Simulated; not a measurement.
The elements of this relaxed trial crystal are hidden behind letters.

```
lattice vectors (Å)
   5.5414    0.0000    0.0000
  -2.7707    4.7990    0.0000
   0.0000    0.0000    5.4895
fractional positions
X 0.1672 0.3344 0.7500
X 0.8328 0.6656 0.2500
X 0.6656 0.8328 0.7500
X 0.3344 0.1672 0.2500
X 0.1672 0.8328 0.7500
X 0.8328 0.1672 0.2500
Z 0.3333 0.6667 0.2500
Z 0.6667 0.3333 0.7500
Q 0.0000 0.0000 0.5000
Q 0.0000 0.0000 0.0000
```

All numbers below come from DFT PBE, scalar-relativistic, plane waves, PAW. Cutoff 420 eV, Γ-centred 12×12×8 mesh (10-atom cell), Gaussian smearing of 0.10 eV, no spin polarisation.

```
Space group                                 : P6_3/mmc (No. 194)
Conventional cell                           : a = 5.541 Å, c = 5.489 Å
Volume per atom                             : 14.60 Å³
Density                                     : 6.72 g/cm³
Energy over the elements                    : −0.07 eV/atom
Gap on the 12×12×8 mesh of the 10-atom cell : 0 eV (a metal)
```

Energies are uncorrected and count from the elements' standard states at the same level.

Question: X is a p-block element of period 3, Z is a d-block element of period 6 and Q is a p-block element of period 2. Which elements are they?

Answer: X = Al, Z = Hg, Q = N, so the formula is Al3HgN. Density times volume gives a mean mass of 6.72 × 14.60/1.6605 = 59.1 u per atom, and this set has 59.1 u. Al has 2 N at 2.11 Å, 4 Al at 2.76–2.78 Å, 2 Hg at 2.77 Å, 2 Hg at 3.17 Å and 4 Al at 3.18 Å; around Hg lie 6 Al at 2.77 Å and 6 Al at 3.17 Å; N is surrounded by 6 Al at 2.11 Å. Other sets within the hints have nearly the same mass, so mass alone doesn't settle it; this one was computed.

Spin–orbit coupling, which can matter for Hg, is left out. Symmetry constrained the relaxation, so the result can be a saddle point.

Wall-clock times with 10 atoms in the input, where recorded: PBE single point, 3.7 s; PBE cell relaxation (3 runs), 25 s to 2.4 min each. They ran on one thread of Arm Neoverse V2. Launch command: `dft run input.yaml --threads 1 --pin off --max-ram 2048MiB --backend cpu --events-out ev --progress --plain --runs-dir out`. This isn't a like-for-like benchmark. The hosts were shared, and the program was a development build.
